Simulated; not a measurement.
An input:

```yaml
crystal:
  lattice:
    - [-1.6585154886, 1.6585154886, 1.6585154886]
    - [1.6585154886, -1.6585154886, 1.6585154886]
    - [1.6585154886, 1.6585154886, -1.6585154886]
  atoms:
    - { symbol: Ge, position: [0.0, 0.0, 0.0] }
hamiltonian:
  xc: rpbe
  pseudopotentials:
    kind: paw
    paw:
      Ge: "pseudopotentials/Ge.paw"
basis:
  ecutwfc: 420
  fft_grid_basis: typed
kpoints:
  mp_grid: { grid: [15, 15, 15], shift: [0, 0, 0] }
magnetization:
  spin_polarized: false
scf:
  occupations: { method: fermi_dirac, width: 0.1 }
  lower_state_search: "off"
output:
  stress: true
```

and its output:

```
Engine: dft, aarch64-unknown-linux-gnu
Pseudopotentials: kind: paw
Pseudopotential: Ge, paw, valence charge 14, recommended cutoff 420 eV (normal) 
Functional definition: RPBE
  parameter kappa = 0.804
  parameter beta = 0.06672455060314922
  exchange = rpbe_x(kappa = kappa, mu = beta*pi^2/3)
  correlation = pbe_c(beta = beta)
Crystal: 1 atoms, lattice volume = 18.248 Å³
Basis set: ecut = 420 eV, 369 PW (Γ)
Bands: 11, of which v1, the nominal top of the filled ones, is band 7 counted from 1 (6 counted from 0)
Symmetry: 48 space group operations
Space group: Im-3m (ITA 229), of the structure as read, at distance tolerance 2.6e-5 Å
k-points: 120 of 3375
Non-local potential: Ge, projectors of the file, l = 0: 2, l = 1: 2, l = 2: 3, l = 3: 1
PAW form: soft (Blöchl's): semilocal exchange-correlation on the pseudo side does not see the compensation charge
PAW frozen core: Ge, regenerated for the run's functional, and the local potential with it (the file was generated under x = pbe(κ = 0.804, μ = 0.2195149727645171), c = pbe(β = 0.06672455060314922))
PAW one-centre angular grid: Ge, 590 points (default); XC on 64 Gauss nodes
Initial density: superposition of atomic densities (neutral atoms: chi_scale 0, normalization atom), corrected by the library's trained network
Initial wavefunctions: pseudopotential atomic-orbital guess
Functional: x = rpbe, c = pbe(β = 0.06672455060314922)
SCF iter   1: F=—  HF=-4300.334144 eV  |F-HF|=—  |Δ(HF+E_count)|=         —  Δρ=3.44e-3  dr2=8.37e-4  ethr=1.77e-3  ⟨swp⟩=5.0  Hψ=7135  notcnv=0
SCF iter   2: F=—  HF=-4300.333740 eV  |F-HF|=—  |Δ(HF+E_count)|=   4.04e-4  Δρ=1.44e-3  dr2=2.08e-4  ethr=5.98e-6  ⟨swp⟩=2.0  Hψ=2913  notcnv=0
SCF iter   3: F=—  HF=-4300.333718 eV  |F-HF|=—  |Δ(HF+E_count)|=   2.17e-5  Δρ=4.36e-4  dr2=9.70e-6  ethr=1.49e-6  ⟨swp⟩=2.6  Hψ=1931  notcnv=0
SCF iter   4: F=—  HF=-4300.333715 eV  |F-HF|=—  |Δ(HF+E_count)|=   3.38e-6  Δρ=3.53e-5  dr2=8.76e-8  ethr=6.93e-8  ⟨swp⟩=2.0  Hψ=1904  notcnv=0
iter 5 did not close the SCF: its close was put off for the readings that it lacked (scf_convergence_deferred on its scf_iter line)
SCF iter   5: F=-4300.333715 eV  HF=-4300.333715 eV  |F-HF|=7.45e-10  |Δ(HF+E_count)|=   8.76e-8  Δρ=5.82e-6  dr2=2.81e-9  ethr=6.26e-10  ⟨swp⟩=2.0  Hψ=1546  notcnv=0
SCF iter   6: F=-4300.333715 eV  HF=-4300.333715 eV  |F-HF|=1.82e-12  |Δ(HF+E_count)|=  3.90e-10  Δρ=2.59e-7  dr2=5.44e-12  ethr=2.01e-11  ⟨swp⟩=1.1  Hψ=3905  notcnv=0
SCF 1 converged in 6 iterations: F = -4300.333715 eV  dr2 = 5.44e-12
SCF converged after 6 iterations
Free energy (F): -4300.333715 eV
Harris-Foulkes:  -4300.333715 eV  (|F-HF|=1.82e-12)
Internal energy: -4300.316961 eV  (E = F + TS)
E sigma→0 (E₀):  -4300.325338 eV
Entropy (-TS):   -0.016754 eV (-16.754 meV/atom)
Fermi energy:    11.721827 eV
--- Per-component energies (eV) ---
  E_band       = -104.876477
  E_kinetic    = 110.373884
  E_local      = -2098.436107  (includes V_loc(G=0)·N_el)
  E_nonlocal   = 414.889304
  E_hartree    = 918.924414
  E_xc         = -75.794079
  E_vxc        = -64.579726  (∫ρ·V_xc dr)
  E_paw        = -2021.852770  (= ΣΔE_a)
  E_vpaw       = -304.972911  (= ΣTr[D̂ρ^β])
  E_aug_tail   = 0.000229  (compensation charges beyond the density's cutoff)
  E_ewald      = -1548.239929
  E_core_change = -0.181906  (= ΣΔE_core)
  E_smearing   = -0.016754  (= −TS)
  E_closure    = -0.000000  (closes the sum)
  Σ components = -4300.333715   (vs F -4300.333715, Δ=0.00e0)
--- Stress (GPa, compression-positive) ---
        5.258188       0.000000      -0.000000
        0.000000       5.258188      -0.000000
        0.000000      -0.000000       5.258188
  P = ⅓ Tr σ = 5.2582 GPa (52.582 kbar)
```

Cost: the RPBE equation of state behind this needed 0.64 s on 2 threads of Arm Neoverse V2. The host was shared with other jobs. The program was a development build.
